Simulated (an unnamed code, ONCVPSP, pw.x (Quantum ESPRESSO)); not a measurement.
## Pt: does the ONCV potential hold in the solid?

```
Element                 : platinum
Generator               : ONCVPSP 4.0.1.1 (patched build)
Type                    : optimised norm-conserving Vanderbilt (ONCV)
Functional              : LDA (Perdew-Wang 92)
Relativity              : scalar-relativistic
Frozen core             : [Kr] 4d10 4f14
Valence charge          : 18
Reference configuration : 5s2 5p6 5d9 6s1
Partial waves           : 5s+6s: rc 1.80 bohr, ncon 4, nbas 7, qcut 6.8 1/bohr, 2 projectors; 5p: rc 2.54 bohr, ncon 4, nbas 8, qcut 9.7 1/bohr, 1 projector; 5d: rc 1.95 bohr, ncon 4, nbas 9, qcut 9.5 1/bohr, 3 projectors, debl 1.6 Ha
Local potential         : polynomial inside 1.15 bohr (lpopt 4, dvloc0 2 Ha)
Core correction         : Teter function, fcfact 4.5, rcfact 1.35
```

Crystal test: bcc Pt in pw.x 7.5, no spin, 15³ k-points, Fermi–Dirac smearing 0.01 Ry, cutoffs 65/260 Ry. The reference is all-electron LAPW (unnamed code) with the same functional, mesh and smearing; V0 and B0 come from Birch–Murnaghan fits to the pressures at five volumes. Errors are pseudo minus all-electron; Δ is the rms difference of the E(V) curves that follow from these fits, minima aligned, over ±6 % about the mean V0. Mesh and smearing are coarse, so the numbers serve the comparison and aren't converged zero-temperature values; the lattice is a test structure that the element need not adopt.

All-electron: a0 = 3.102 Å (V0 = 14.93 Å³/atom), B0 = 293.0 GPa.

How far does the potential miss the all-electron equation of state?

mean pressure error (GPa): -13.55. The pressure does not cross zero within the volumes sampled, so no fit is given. This is a poor potential for the solid.

```tsv
V (Å³/atom)	P all-electron (GPa)	P pseudo (GPa)
14.265	15.08	-0.35
14.641	6.06	-8.33
15.016	-1.65	-15.12
15.391	-8.22	-20.84
15.767	-13.80	-25.65
```

At the middle volume, how do free energy and pressure move when the wave cutoff is lowered (ecutrho kept at four times it)?

| cutoff (Ry) | shift of F (meV/atom) | shift of P (GPa) |
| --- | --- | --- |
| 29 | +4931.9 | -206.71 |
| 39 | +580.3 | -35.73 |
| 52 | +25.9 | -2.35 |

Input at the middle volume:

```
&control
  calculation='scf', prefix='x', pseudo_dir='./', outdir='./tmp', tstress=.true., disk_io='none'
/
&system
  ibrav=0, nat=1, ntyp=1, ecutwfc=65, ecutrho=260, nbnd=17,
  occupations='smearing', smearing='fd', degauss=0.01
/
&electrons
  conv_thr=1e-09, mixing_beta=0.4, electron_maxstep=70
/
ATOMIC_SPECIES
Pt 1.0 Pt.UPF
CELL_PARAMETERS angstrom
  -1.55416845 1.55416845 1.55416845
  1.55416845 -1.55416845 1.55416845
  1.55416845 1.55416845 -1.55416845
ATOMIC_POSITIONS crystal
Pt 0.0000 0.0000 0.0000
K_POINTS automatic
15 15 15 0 0 0
```

```bash
pw.x < Pt.scf.in > Pt.scf.out
```

Lines of the output:

```
Message from routine setup:
     using ibrav=0 with symmetry is DISCOURAGED, use correct ibrav instead
     lattice parameter (alat)  =       5.0870  a.u.
     unit-cell volume          =     101.3330 (a.u.)^3
     number of electrons       =        18.00
     number of Kohn-Sham states=           17
     kinetic-energy cutoff     =      65.0000  Ry
     charge density cutoff     =     260.0000  Ry
     scf convergence threshold =      1.0E-09
     Exchange-correlation= SLA  PW   NOGX NOGC
     number of k points=   120  Fermi-Dirac smearing, width (Ry)=  0.0100
     iteration #  1     ecut=    65.00 Ry     beta= 0.40
     total energy              =    -261.04483639 Ry
     estimated scf accuracy    <       0.08975095 Ry
     iteration #  2     ecut=    65.00 Ry     beta= 0.40
     total energy              =    -261.05685717 Ry
     estimated scf accuracy    <       0.00397251 Ry
     iteration #  3     ecut=    65.00 Ry     beta= 0.40
     total energy              =    -261.05672275 Ry
     estimated scf accuracy    <       0.00081219 Ry
     iteration #  4     ecut=    65.00 Ry     beta= 0.40
     total energy              =    -261.05681942 Ry
     estimated scf accuracy    <       0.00001505 Ry
     iteration #  5     ecut=    65.00 Ry     beta= 0.40
     total energy              =    -261.05681720 Ry
     estimated scf accuracy    <       0.00000500 Ry
     iteration #  6     ecut=    65.00 Ry     beta= 0.40
     total energy              =    -261.05681848 Ry
     estimated scf accuracy    <       0.00000071 Ry
     iteration #  7     ecut=    65.00 Ry     beta= 0.40
     total energy              =    -261.05681827 Ry
     estimated scf accuracy    <       0.00000030 Ry
     iteration #  8     ecut=    65.00 Ry     beta= 0.40
     total energy              =    -261.05681835 Ry
     estimated scf accuracy    <       0.00000002 Ry
     iteration #  9     ecut=    65.00 Ry     beta= 0.40
     the Fermi energy is    22.6397 ev
!    total energy              =    -261.05681835 Ry
     estimated scf accuracy    <          9.2E-10 Ry
     smearing contrib. (-TS)   =      -0.00416369 Ry
     The total energy is F=E-TS. E is the sum of the following terms:
     one-electron contribution =     -56.94935805 Ry
     hartree contribution      =      40.54648318 Ry
     xc contribution           =     -43.91252774 Ry
     ewald contribution        =    -200.73725206 Ry
     convergence has been achieved in   9 iterations
          total   stress  (Ry/bohr**3)                   (kbar)     P=     -151.21
     Message from routine punch:
     Nothing written, as per user request (disk_io='none')
```

The run at the middle volume (120 k-points, 9 iterations) took about 50 s on one core of a shared host (Neoverse-N1, 64 threads, 124 GiB, load 53).
